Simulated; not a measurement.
These are results of DFT PBE, scalar-relativistic, plane waves, PAW, and for the lanthanide a 4f-in-core norm-conserving potential, not measurements. All cells share a 690 eV cutoff and Γ-centred k meshes spaced at most about 0.3 Å⁻¹ (about 0.25 or finer for metals, 2π included). No spin polarisation.

Each guess is relaxed in cell and atoms at zero pressure, on a coarse mesh first where it starts far from rest and then on a converged one. The steps can't lower the symmetry of the start, but it can rise. Energies are static (0 K, no zero-point motion).

Two unrelaxed guesses for TmO₄:

A.

```xyz
5
Lattice="0.0000 3.2100 3.2100 3.2100 0.0000 3.2100 3.2100 3.2100 0.0000" Properties=species:S:1:pos:R:3 pbc="T T T"
Tm    3.2100    3.2100    3.2100
O     0.7453    0.7453    0.7453
O     2.4647    2.4647    0.7453
O     2.4647    0.7453    2.4647
O     0.7453    2.4647    2.4647
```

B.

```xyz
5
Lattice="-2.0177 2.0177 4.0155 2.0177 -2.0177 4.0155 2.0177 2.0177 -4.0155" Properties=species:S:1:pos:R:3 pbc="T T T"
Tm    0.0000    0.0000    0.0000
O     0.0000    2.0177    0.0000
O     2.0177    0.0000    0.0000
O     0.0000    0.0000    1.8287
O     0.0000    0.0000    6.2024
```

Question: Where do they end, and which end is lower?

Answer: B ends lower, by 255 meV/atom. A: F-43m at 13.2 Å³/atom → F-43m at 11.0 Å³/atom; B: I4/mmm at 13.1 Å³/atom → I4/mmm at 12.2 Å³/atom. Counting O atoms around Tm (those within 1.25 times the shortest such distance or 1.15 times the sum of covalent radii, 1.27 where that leaves under three), the end of A has Tm 12 and the end of B has Tm 6. The end of B holds O–O pairs (shortest 1.27 Å, as in superoxide); in the end of A the shortest O–O distance is 2.13 Å. End of A. Conventional cell: a = 6.031 Å. Around Tm lie 12 O at 2.50 Å; O is surrounded by 6 O at 2.13–2.14 Å and 3 Tm at 2.50 Å. End of B. Conventional cell: a = 4.488 Å, c = 6.050 Å. Around Tm lie 4 O at 2.24 Å and 2 O at 2.39 Å; around O on a site of symmetry mmm lie 2 Tm at 2.24 Å and 4 O at 2.33 Å; around O on a site of symmetry 4mm lie 1 O at 1.27 Å, 4 O at 2.33 Å and 1 Tm at 2.39 Å.

Ends held by symmetry can be saddle points. In I4/mmm, F-43m an odd number of valence electrons (the lanthanide is held trivalent, its 4f shell in the core) allows no gap without spin; another valence of the lanthanide, a larger cell or a magnetic state could open one. A magnetic state wasn't ruled out in cells without spin, among them I4/mmm, F-43m.

The lanthanide is trivalent by construction, without f bands, f moments or other valences.
